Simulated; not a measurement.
Squeezing ZrS (rocksalt type)

```
Zr S
1.0
     0.00000    2.61438    2.61438
     2.61438    0.00000    2.61438
     2.61438    2.61438    0.00000
Zr S
1 1
Direct
  0.00000 0.00000 0.00000
  0.50000 0.50000 0.50000
```

The cell comes from a relaxation on PAW files under the same functional, begun from a prototype that needn't be the stable phase.

Its volume is scaled at fixed shape and fractional positions.

Level of theory: DFT with PBE, scalar-relativistic, in the program; a Γ-centred 15×15×15 k mesh, Fermi–Dirac smearing of 0.08 eV, no spin polarisation. LAPW: all electrons, basis error target 1 meV/atom; PAW: frozen-core files, cutoff 420 eV; crystal datasets: all electrons, by PAW datasets that the program makes for each cell; norm-conserving: pseudopotentials, cutoff 898 eV; PAW (cutoff 1000 eV): frozen-core files, cutoff 1000 eV.

Energies are extrapolated to zero smearing and count from the unscaled cell; pressure is positive in compression; gaps take the mesh and a band path. No temperature or zero-point motion is included.

The structure type is held throughout; the real material can change phase at far lower pressure.

```csv
V/V0,V (Å³/atom),P LAPW (GPa),ΔE LAPW (eV/atom),P PAW − LAPW (GPa),ΔE PAW − LAPW (meV/atom)
1.00,17.87,0.03,0.000,-0.04,0.0
0.92,16.44,?,?,?,?
0.84,15.01,34.3,0.260,-0.06,-0.9
0.76,13.58,67.0,0.700,-0.09,-1.6
0.68,12.15,119.2,1.512,-0.08,-2.3
0.60,10.72,204.6,2.924,-0.07,-3.0
0.52,9.29,348.9,5.334,0.00,-3.3
0.45,8.04,563.4,8.824,0.18,-2.6
```

Question: Fit the Vinet equation to the LAPW pressures shown (residuals weighted by 1/(|P| + 0.03·Pmax)), and predict the pressure of the withheld row.

Answer: The fit gives V0 = 17.87 Å³/atom, B0 = 132 GPa and B0′ = 4.63. At 16.44 Å³/atom, x = (V/V0)^(1/3) = 0.9725, and P = 3·B0·(1 − x)/x²·exp[1.5·(B0′ − 1)·(1 − x)] = 13.37 GPa. The run itself gave 13.43 GPa (-0.5 % off) and ΔE = 0.055 eV/atom.

Question: From the table, what is the rise of the enthalpy H = E + pV up to the last row, and how stiff is the crystal between the last two rows?

Answer: ΔH = 8.824 eV + (563.4 GPa × 8.04 Å³ − 0.03 GPa × 17.87 Å³) × 0.006242 eV/(GPa·Å³) = 37.10 eV/atom, of which pV makes 76 %. The mean bulk modulus there is −ΔP/Δln V = 1480 GPa.

Question: At the smallest volume, how far do crystal datasets and norm-conserving and PAW (cutoff 1000 eV) lie from LAPW in pressure?

Answer: crystal datasets: -0.01 GPa; norm-conserving: -1.12 GPa; PAW (cutoff 1000 eV): +0.07 GPa, on a LAPW pressure of 563.4 GPa.

Question: How do the Löwdin populations by LAPW change from the unscaled cell to the last row?

Answer: Zr 4s 1.97 → 1.85, Zr 4p 5.99 → 5.89, Zr 4d 3.29 → 4.60, S 2s 1.99 → 1.96, S 3s 1.61 → 1.26, S 3p 4.57 → 3.76 electrons an atom. These are projections on the shells that the free atoms fill; 0.14 e a cell lies outside them at the start and 0.28 e at the end.

Time and hardware: 19 timed runs behind this (inputs of 2 atoms) took 2 to 15 s of wall time each (median 4.5 s), on one thread of Intel Xeon 6975P-C (Granite Rapids). Launch command: `dft run input.yaml --threads 1 --pin off --max-ram 2048MiB --backend cpu --events-out ev --progress --plain --runs-dir out`. The hosts were shared, so the times are rough. The program was a development build.
